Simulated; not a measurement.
YAs in the WC-type structure: a workflow

Computed with an electronic-structure code (plane waves, PAW, 420 eV cutoff): PBE, scalar-relativistic, no spin polarisation, Γ-centred 10×10×10 mesh, 0.05 eV Gaussian smearing. The datasets are the program's generated set soft_2.

The start was a prototype's sites filled with these elements. The Crystallography Open Database lists the compound in space group Fm-3m (rock salt), so this is a trial structure.

Starting cell:

```
Y As
1.0
     3.87594    0.00000    0.00000
    -1.93797    3.35666    0.00000
     0.00000    0.00000    3.78273
Y As
1 1
Direct
  0.00000 0.00000 0.00000
  0.66667 0.33333 0.50000
```

The steps in volume:

```tsv
run	level	k-mesh	kind	V (Å³/atom)	P (GPa)	E − E(final) (meV/atom)	gap on the mesh (eV)
1	PBE	10×10×10	cell and atoms relaxed	25.62	0.0	0.0	metal
```

Cell and atoms are those of this level's equilibrium.

The final structure (symmetry read at 0.01 Å). The structure is hexagonal, space group P-6m2 (No. 187). Conventional cell: a = 4.019 Å, b = 4.019 Å, c = 3.662 Å, α = 90.00°, β = 90.00°, γ = 120.00°. Y (site symmetry -6m2) is surrounded by 6 As at 2.96 Å. As (site symmetry -6m2) is surrounded by 6 Y at 2.96 Å. (Neighbours are counted to 15 % beyond the shortest distance.)

- At the final geometry the gap, band path included, is zero (metallic).
- The equation of state gives B0 = 70 GPa and B0′ = 4.0.
- Against the elements' standard states, run alike and uncorrected, the formation energy is -1.26 eV/atom.
- The runs in the table took roughly 0.7 core-minutes.

**What lies behind the numbers.**

Formal charges Y³⁺, As³⁻ balance and leave closed shells on every ion, yet the run finds no gap: the anions' valence bands overlap the cations' empty bands by 0.1 eV on the mesh. Semilocal functionals make gaps too small, by up to about 1 eV in such compounds, so the real crystal may have a narrow gap or be a semimetal.

Bader charges against formal ones: Y +1.67 (+3), As −1.67 (−3). The cations give up 56 % of the formal charge; Bader charges stay under formal ones because the anions' density reaches into the cations' basins, the more so the higher the formal charge and the softer the anion.

Hardware for the timed runs behind this: 2 threads of Arm Neoverse V1. The hosts were shared, and the program was a development build.
